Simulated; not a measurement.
Fluorite MgBr2, relaxed with r2SCAN: the symmetry is Fm-3m (No. 225, cubic); a = 6.803 Å in the conventional setting, 26.23 Å³ an atom. Around Mg lie 8 Br at 2.95 Å; around Br lie 4 Mg at 2.95 Å. One-shot G0W0@PBE on a 4×4×4 mesh (contour deformation, no spin-orbit coupling), from a PBE gap of 1.776 eV over the mesh points (the G0W0 gap is indirect on the mesh); the number N of bands summed and the screening cutoff rise together. No spin polarisation. The prototype was imposed, so other structures may be more stable.

| N | cutoff (eV) | 1000/N | G0W0 gap (eV) |
| --- | --- | --- | --- |
| 139 | 80 | 7.194 | 3.218 |
| 308 | 140 | 3.247 | 3.433 |

Problem. Lay a straight line in 1000/N through these rows.

Solution. The slope is -0.0545 eV per unit of 1000/N and the intercept 3.610 eV.

Problem. Predict the gap at N = 555 (210 eV).

Solution. 3.610 + (-0.0545) × 1.802 = 3.512 eV; the run gives 3.533 eV, +0.021 eV from the line.

Problem. With that run's result added, what limit do the last two rows suggest?

Solution. Their slope is (3.533 − 3.433)/(1.802 − 3.247) = -0.0692, which meets 1/N = 0 at 3.66 eV, against 3.610 eV from the first line. The slope steepens, so 1/N isn't yet asymptotic and the true limit probably lies higher still; the k mesh isn't extrapolated.

The runs are scalar-relativistic, without spin-orbit coupling.

Timing: 3 timed runs behind this (inputs of 3 atoms) took 8.2 s to 2.6 min of wall time each, on 2 threads (processor not recorded). Launch command: `dft run input.yaml --threads 2 --pin off --max-ram 3686MiB --backend cpu --events-out ev --progress --plain --runs-dir out`. The program was a development build.
